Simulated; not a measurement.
An input:

```yaml
crystal:
  lattice:
    - [4.9253085523, 0.0, 0.0]
    - [0.0, 4.9253085523, 0.0]
    - [0.0, 0.0, 4.9253085523]
  atoms:
    - { symbol: P, position: [0.0, 0.0, 0.0] }
    - { symbol: P, position: [0.5, 0.5, 0.5] }
    - { symbol: P, position: [0.25, 0.0, 0.5] }
    - { symbol: P, position: [0.75, 0.0, 0.5] }
    - { symbol: P, position: [0.5, 0.25, 0.0] }
    - { symbol: P, position: [0.5, 0.75, 0.0] }
    - { symbol: P, position: [1.0, 0.5, 0.25] }
    - { symbol: P, position: [1.0, 0.5, 0.75] }
hamiltonian:
  xc: rpbe
  pseudopotentials:
    kind: paw
    paw:
      P: "pseudopotentials/P.paw"
basis:
  ecutwfc: 420
  fft_grid_basis: typed
kpoints:
  mp_grid: { grid: [7, 7, 7], shift: [0, 0, 0] }
magnetization:
  spin_polarized: false
scf:
  occupations: { method: fermi_dirac, width: 0.1 }
output:
  write_density: true
  write_potential: true
  elf: true
  volumetric_format: npy
```

Terminal output

```
Engine: dft, x86_64-unknown-linux-gnu
Pseudopotentials: kind: paw
Pseudopotential: P, paw, valence charge 5, recommended cutoff 420 eV (normal) 
Functional definition: RPBE
  parameter kappa = 0.804
  parameter beta = 0.06672455060314922
  exchange = rpbe_x(kappa = kappa, mu = beta*pi^2/3)
  correlation = pbe_c(beta = beta)
Crystal: 8 atoms, lattice volume = 119.481 Å³
Basis set: ecut = 420 eV, 2325 PW (Γ)
Bands: 28, of which v1, the nominal top of the filled ones, is band 20 counted from 1 (19 counted from 0)
Symmetry: 48 space group operations
Space group: Pm-3n (ITA 223), of the structure as read, at distance tolerance 4.9e-5 Å
k-points: 20 of 343
Non-local potential: P, projectors of the file, l = 0: 2, l = 1: 2, l = 2: 2
PAW form: soft (Blöchl's): semilocal exchange-correlation on the pseudo side does not see the compensation charge
PAW frozen core: P, regenerated for the run's functional, and the local potential with it (the file was generated under x = pbe(κ = 0.804, μ = 0.2195149727645171), c = pbe(β = 0.06672455060314922))
PAW one-centre angular grid: P, 110 points (default); XC on 64 Gauss nodes
Initial density: superposition of atomic densities (neutral atoms: chi_scale 0, normalization atom), corrected by the library's trained network
Initial wavefunctions: pseudopotential atomic-orbital guess
Functional: x = rpbe, c = pbe(β = 0.06672455060314922)
SCF iter   1: F=—  HF=-6063.973233 eV  |F-HF|=—  |Δ(HF+E_count)|=         —  Δρ=3.89e-3  dr2=1.72e-2  ethr=1.77e-3  ⟨swp⟩=7.6  Hψ=3086  notcnv=0
SCF iter   2: F=—  HF=-6063.969201 eV  |F-HF|=—  |Δ(HF+E_count)|=   4.03e-3  Δρ=2.15e-3  dr2=4.69e-3  ethr=4.30e-5  ⟨swp⟩=2.0  Hψ=880  notcnv=0
SCF iter   3: F=—  HF=-6063.967990 eV  |F-HF|=—  |Δ(HF+E_count)|=   1.21e-3  Δρ=2.62e-4  dr2=7.19e-5  ethr=1.17e-5  ⟨swp⟩=2.4  Hψ=982  notcnv=0
SCF iter   4: F=—  HF=-6063.967969 eV  |F-HF|=—  |Δ(HF+E_count)|=   2.05e-5  Δρ=5.02e-5  dr2=1.94e-6  ethr=1.80e-7  ⟨swp⟩=2.2  Hψ=986  notcnv=0
iter 5 did not close the SCF: its close was put off for the readings that it lacked (scf_convergence_deferred on its scf_iter line)
SCF iter   5: F=-6063.967969 eV  HF=-6063.967969 eV  |F-HF|=2.25e-10  |Δ(HF+E_count)|=   4.55e-7  Δρ=5.31e-6  dr2=2.27e-8  ethr=4.84e-9  ⟨swp⟩=2.3  Hψ=1017  notcnv=0
SCF iter   6: F=-6063.967969 eV  HF=-6063.967969 eV  |F-HF|=1.20e-10  |Δ(HF+E_count)|=   2.70e-9  Δρ=6.43e-7  dr2=2.71e-10  ethr=5.68e-11  ⟨swp⟩=2.5  Hψ=2096  notcnv=0
SCF 1 converged in 6 iterations: F = -6063.967969 eV  dr2 = 2.71e-10
SCF converged after 6 iterations
Free energy (F): -6063.967969 eV
Harris-Foulkes:  -6063.967969 eV  (|F-HF|=1.20e-10)
Internal energy: -6063.804235 eV  (E = F + TS)
E sigma→0 (E₀):  -6063.886102 eV
Entropy (-TS):   -0.163734 eV (-20.467 meV/atom)
Fermi energy:    10.853662 eV
--- Per-component energies (eV) ---
  E_band       = 177.209635
  E_kinetic    = 550.445542
  E_local      = -153.122715  (includes V_loc(G=0)·N_el)
  E_nonlocal   = 262.739936
  E_hartree    = 27.209547
  E_xc         = -487.644990
  E_vxc        = -481.139628  (∫ρ·V_xc dr)
  E_paw        = -4578.182729  (= ΣΔE_a)
  E_vpaw       = -56.132625  (= ΣTr[D̂ρ^β])
  E_aug_tail   = 0.000026  (compensation charges beyond the density's cutoff)
  E_ewald      = -1685.004451
  E_core_change = -0.244401  (= ΣΔE_core)
  E_smearing   = -0.163734  (= −TS)
  E_closure    = 0.000000  (closes the sum)
  Σ components = -6063.967969   (vs F -6063.967969, Δ=0.00e0)
--- Band table (eV; the first three rows and the last of 20) ---
  k-point 0: bands = ["-5.2939", "-0.6663", "-0.6663", "-0.4354", "1.3482", "1.3482", "1.3482", "3.6376", "4.9360", "4.9360", "5.7405", "5.7405", "5.7405", "6.6735", "6.6735", "6.6735", "8.2854", "8.2854", "8.2854", "8.5175", "11.8173", "11.8173", "11.8173", "12.0842", "12.0842", "12.0842", "15.0477", "15.0477"]
  k-point 1: bands = ["-5.1773", "-1.3398", "-0.5600", "-0.4040", "1.4445", "1.4445", "2.0152", "3.2092", "4.2711", "4.8270", "5.3545", "5.3545", "6.4431", "6.4431", "6.7275", "7.5131", "8.2882", "8.3908", "9.1078", "9.1078", "10.7750", "10.7750", "11.4605", "12.5719", "13.2944", "13.2944", "13.7216", "15.0825"]
  k-point 2: bands = ["-4.8283", "-2.4566", "-0.2506", "-0.1072", "1.7140", "1.7140", "2.0107", "2.3083", "4.4612", "4.4612", "4.9138", "5.0191", "6.5549", "6.5549", "6.8671", "8.7041", "9.0832", "9.1145", "9.4302", "9.4302", "10.6992", "10.9808", "10.9808", "11.3945", "13.3250", "14.4810", "14.4810", "15.1521"]
  k-point 19: bands = ["-2.1878", "-1.4205", "-1.4205", "-1.3766", "-0.6436", "-0.6436", "-0.5982", "0.1355", "7.9856", "8.1564", "8.1564", "8.8016", "8.8955", "8.8955", "9.4016", "9.5677", "9.5677", "9.9711", "10.3534", "10.4339", "10.4339", "10.7571", "10.7571", "11.4269", "11.4269", "11.4726", "11.5574", "11.9994"]
```

Command:

```sh
dft run input.yaml --threads 4 --pin off --max-ram 8192MiB --backend cpu --events-out ev --progress --plain --runs-dir out
```

On 4 threads of Intel(R) Xeon(R) Platinum 8375C CPU @ 2.90GHz (Ice Lake) (shared host) this took about 1.1 s of wall time and 3.4 s of CPU time, with 0.46 GiB at the peak.
